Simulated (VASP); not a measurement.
# PtS₂: layer in an electric field

PtS₂, sheet, 3 atoms in the cell. RPBE; PAW potentials S, Pt (PBE set).

Crystal: single layer, 1T (octahedral); Vacuum (Å): 24; k-point spacing in the plane (1/Å): 0.16; In-plane mesh in multiples of three: yes; Starting cell: layer relaxed first with the same functional; Layers: 1; Field step (eV/Å): 0.05.

## Input

INCAR.step1:
```
SYSTEM = PtS2
ALGO = Normal
AMIN = 0.01
DIPOL = 0.5 0.5 0.5
EDIFF = 1E-7
EFIELD = -0.05
ENCUT = 470
GGA = RP
IDIPOL = 3
ISMEAR = 0
KPAR = 4
LASPH = .True.
LCHARG = .False.
LDIPOL = .True.
LREAL = .False.
LWAVE = .False.
NELM = 150
PREC = Accurate
SIGMA = 0.02
```

INCAR.step2, as INCAR.step1 but for:
```
- EFIELD = -0.05
```

INCAR.step3 changes the same tag again: EFIELD = 0.05.

KPOINTS:
```
Automatic mesh
0
Gamma
  15 15 1
  0 0 0
```

POSCAR:
```
PtS2
1.0
    3.5950291292      0.0000000000      0.0000000000
    1.7975145646      3.1133865533      0.0000000000
    0.0000000000      0.0000000000     26.4597110986
S Pt
2 1
Direct
    0.0000000000      0.0000000000      0.4535196909
    0.6666666666      0.6666666666      0.5464803091
    0.3333333333      0.3333333333      0.4999999999
```

Commands (each step's output is kept before the next begins):
```
cat potpaw_PBE.64/S/POTCAR potpaw_PBE.64/Pt/POTCAR > POTCAR
cp INCAR.step1 INCAR
mpirun -np 4 vasp_std > vasp.out
rm WAVECAR CHG
cp INCAR.step2 INCAR
mpirun -np 4 vasp_std > vasp.out
rm WAVECAR CHG
cp INCAR.step3 INCAR
mpirun -np 4 vasp_std > vasp.out
```

## Result

- Polarisability along the normal (Å³ per cell): 3.97
- 4 pi alpha over area (Å): 4.45

Field series:

| EFIELD (eV/Å) | dipole along z (e Å, as printed) | gap on the mesh (eV) |
|---|---|---|
| -0.050 | -0.0139 | 1.842 |
| 0.000 | 0.0000 | 1.842 |
| 0.050 | 0.0136 | 1.842 |

Limits: The ions are held, so this is the electronic part of the response.

VASP 6.6.1 took 284 s on 4 cores (Intel Xeon Platinum 8488C (Sapphire Rapids)), a shared host.
